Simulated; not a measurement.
# 5 guesses for ZnSn3N2 and where they end

Method: DFT PBE, scalar-relativistic, plane waves, PAW. All cells share a 420 eV cutoff and Γ-centred k meshes spaced at most about 0.3 Å⁻¹ (about 0.25 or finer for metals, 2π included). No spin polarisation in the final relaxations.

Each guess was relaxed in cell and atoms at zero pressure, within the symmetry of its start. All energies are static (0 K, no zero-point motion). Coordination counts N atoms around Sn and Zn (those within 1.25 times the shortest such distance or 1.15 times the sum of covalent radii; the shortest distance is added where it is long for a bond; a slash parts the counts of unlike sites).

```tsv
guess	made from	start group	V start (Å³/atom)	end group	V end (Å³/atom)	coordination at the end	gap on mesh (eV)	E over the lowest end (meV/atom)
1	Ce2CuGe3 type	P-6m2	19.0	P-6m2	26.3	Zn 6 from 3.3 Å, Sn 6 from 3.3 Å/6+6 from 4.0 Å	0	0
2	random cell	P6/mmm	21.8	P6/mmm	24.0	Zn 12 from 4.5 Å, Sn 2	0	578
3	YB2Ru3 type	P6/mmm	19.7	?	?	?	?	?
4	random cell	R-3m	21.7	R-3m	20.3	Zn 2, Sn 2	0	108
5	random cell	P6/mmm	19.0	P6/mmm	24.2	Zn 6 from 4.2 Å, Sn 2	0	560
```

Guess 3 as it starts:

```
Zn Sn N
1.0
     6.28038    0.00000    0.00000
    -3.14019    5.43897    0.00000
     0.00000    0.00000    3.46579
Zn Sn N
1 3 2
Direct
  0.00000 0.00000 0.00000
  0.50000 0.00000 0.50000
  0.00000 0.50000 0.50000
  0.50000 0.50000 0.50000
  0.33333 0.66667 0.00000
  0.66667 0.33333 0.00000
```

**Question.** Fill in the missing row: what does this guess relax into, and where does it rank?

**Answer.** It ends in space group P6/mmm (No. 191), with a = 6.364 Å, c = 3.250 Å, 19.0 Å³/atom and no gap. It lies 0.39 eV/atom over the lowest end, above guess 4 and below guess 5. Counting N atoms around Sn and Zn, this end has Zn 6 from 3.7 Å, Sn 4 and the lowest (guess 1) has Zn 6 from 3.3 Å, Sn 6 from 3.3 Å/6+6 from 4.0 Å. The lowest (guess 1) holds N–N pairs as short as in free N₂ molecules (shortest 1.11 Å); in this end the shortest N–N distance is 3.25 Å.

```
Zn Sn N
1.0
     6.36441    0.00000    0.00000
    -3.18220    5.51174    0.00000
     0.00000    0.00000    3.25049
Zn Sn N
1 3 2
Cartesian
  0.0000 0.0000 0.0000
  3.1822 0.0000 1.6252
  -1.5911 2.7559 1.6252
  1.5911 2.7559 1.6252
  0.0000 3.6745 0.0000
  3.1822 1.8372 0.0000
```

Energies over the elements count from the elements' standard structures at the same level (N₂ as a molecule), with no fitted energy shifts. The references include grey tin.

**Question.** Is the lowest end bound against the elements?

**Answer.** No: its formation energy is +0.41 eV/atom. A positive value: parting into the elements would lower its energy.

Cells relaxed within their symmetry can be saddle points. A lower structure may well exist outside this small set. Some candidate types were left out of the draw beforehand, so a known form may be missing.

Cost: 5 of the runs behind this (PBE cell relaxation; inputs of 6 atoms) took 71 s to 6.4 min of wall time each (median 1.8 min), on one thread of Intel Xeon Platinum 8259CL (Skylake/Cascade Lake). Launch command: `dft run input.yaml --threads 1 --pin off --max-ram 2560MiB --backend cpu --events-out ev --progress --plain --runs-dir out`. The hosts were shared, so the times are rough. The program was a development build.
